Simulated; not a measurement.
The calculation used an electronic-structure code, DFT PBE, scalar-relativistic, plane waves, PAW. Cutoff 420 eV, Γ-centred meshes of about 0.25 Å⁻¹ or finer for metals and 0.3 Å⁻¹ for insulators (2π included), Gaussian smearing. No spin polarisation.

All energies are static (0 K, no zero-point motion).

Two relaxed structures of BeTeS₄:

A.

```xyz
6
Lattice="5.0308 0.0000 0.0000 0.0000 3.8365 0.0000 -1.2346 0.0000 6.3026" Properties=species:S:1:pos:R:3 pbc="T T T"
Be    0.0000    0.0000    0.0000
Te    1.8981    1.9183    3.1513
S     3.3536    1.9183    0.6026
S     0.4425    1.9183    5.7000
S     0.4782    0.0000    2.0094
S     3.3180    0.0000    4.2932
```

B.

```xyz
6
Lattice="-2.9225 3.5038 4.8280 2.9225 -3.5038 4.8280 2.9225 3.5038 -4.8280" Properties=species:S:1:pos:R:3 pbc="T T T"
Be    2.9225    0.0000    0.0000
Te    0.0000    0.0000    0.0000
S    -1.3244    2.2967    6.0135
S     4.2469    1.2071    1.1854
S     1.3244    2.2967    3.6426
S     1.5981    1.2071   -1.1854
```

Question: Which would you expect to be lower, and how large is the difference?

Answer: They are level within the accuracy (6 meV/atom apart, with B the lower in these runs). A has space group P2/m (No. 10), 20.3 Å³/atom and no gap on its mesh; B has space group I222 (No. 23), 33.0 Å³/atom and a gap of 1.34 eV. Counting S atoms around Be and Te (those within 1.25 times the shortest such distance or 1.15 times the sum of covalent radii, 1.27 where that leaves under three; a plus sign parts nearer from farther groups), A has Be 2, Te 4+2 and B has Be 4, Te 4. A holds S–S pairs (shortest 2.06 Å); in B the shortest S–S distance is 3.38 Å. In A, Be has 2 S at 2.07 Å and 4 S at 2.62 Å; around Te lie 4 S at 2.65 Å and 2 S at 2.94 Å; around S on its first site lie 1 S at 2.06 Å, 2 Be at 2.62 Å and 1 Te at 2.94 Å; 1 more site not described. In B, Be is surrounded by 4 S at 2.15 Å and 2 Te at 2.92 Å; Te is surrounded by 4 S at 2.33 Å and 2 Be at 2.92 Å; S is surrounded by 1 Be at 2.15 Å and 1 Te at 2.33 Å. Both come from trial cells of a structure search, whose lowest cell (P2/c, 29.7 Å³/atom) lies 158 meV/atom below the lower of the two.

For metals, differences of a few meV/atom aren't resolved. Weakly bound directions are ill-defined at this level, which has no dispersion term (I222), and this can change margins and order among such cells. These runs have no spin–orbit coupling, which can matter for Te. Kohn–Sham gaps at this level usually fall short of measured ones. The missing spin–orbit coupling can work the other way here. Cells relaxed within their symmetry can be saddle points. Some candidate types were left out of the draw beforehand, so a known form may be missing.

Timing: 3 of the runs behind this (PBE cell relaxation; inputs of 6 to 12 atoms) took 55 s to 5.1 min of wall time each, on 1 to 4 threads of AMD EPYC 7R43 (Zen 3). Launch command of the longest: `dft run input.yaml --threads 1 --pin off --max-ram 2560MiB --backend cpu --events-out ev --progress --plain --runs-dir out`. The hosts were shared, and the program was a development build.
